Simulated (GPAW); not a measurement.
## CrBr2: single point with PBE

Crystal: CrBr2.

```xyz
3
Lattice="3.9346 0.0000 0.0000 -1.9673 3.4075 0.0000 0.0000 0.0000 6.3473" Properties=species:S:1:pos:R:3 pbc="T T T"
Cr    0.0000    0.0000    0.0000
Br    0.0000    2.2716    1.5995
Br    1.9673    1.1358    4.7478
```

Measurements of this composition are mostly on another form, of space group No. 12.

| Property | Result |
| --- | --- |
| Program | GPAW 26.7.0 |
| Task | single point |
| Functional | PBE |
| Potentials or basis | GPAW PAW data sets (gpaw-data 1.2.1) |
| Cutoff | 600 eV |
| Basis | pw |
| k mesh | 6 × 6 × 3 |
| Occupations | gaussian, width 0.05 eV |
| Spin | collinear spin, ferromagnetic start |
| Starting moments | [4.0, 0.0, 0.0] μB |
| Fixed moment | 4 μB |

The pressure is -3.8 GPa. The largest force is 0.825 eV/Å and the net moment is 4.00 μB per cell. The site moments are Cr +3.52; Br -0.04 μB.

Forces on the atoms (eV/Å):
```
Cr   0.000  0.000  0.000
Br   0.000  0.000 -0.825
Br   0.000  0.000  0.825
```

Stress tensor (GPa, compression positive):
```
-3.75  0.00  0.00
 0.00 -3.75  0.00
 0.00  0.00 -4.03
```

It took 38 s on 1 thread of Arm Neoverse V2, on a shared host, peak memory 0.21 GiB.

Caveat: this functional lacks dispersion, which binds the layers, so the pressure and a relaxed spacing across them are unreliable; the total moment is fixed, so each spin has its own Fermi level.
